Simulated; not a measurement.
**Relaxing antimony (bcc)**

Method: DFT, PBE, plane waves (420 eV) with PAW, scalar-relativistic.

k-point mesh 12×12×12, Fermi-Dirac smearing 0.1 eV, no spin polarisation. Cell and atoms relax.

Starting structure:

```
Sb
1.0
    -1.89413    1.89413    1.89413
     1.89413   -1.89413    1.89413
     1.89413    1.89413   -1.89413
Sb
1
Cartesian
  0.0000 0.0000 0.0000
```

**Question.** The pressure at the start is 0.2 GPa. By how much does the volume change?

**Answer.** From 27.18 to 27.27 Å³ per atom, 0.3 %. The final cell has a = 3.793 Å.

**Question.** How much energy does the relaxation gain?

**Answer.** 0.0 meV per atom.

Path of the relaxation (the plane waves are chosen anew near the end, which can shift the energy a little):

```tsv
step	E − E(final) (meV/atom)	V (Å³/atom)	P (GPa)	max force (eV/Å)
0	0.03	27.183	0.16	0.000
1	0.02	27.274	-0.05	0.000
2	0.00	27.274	-0.05	0.000
```

Run time: the PBE relaxation behind this took 6.4 s of wall time on one thread (processor not recorded). The program was a development build.
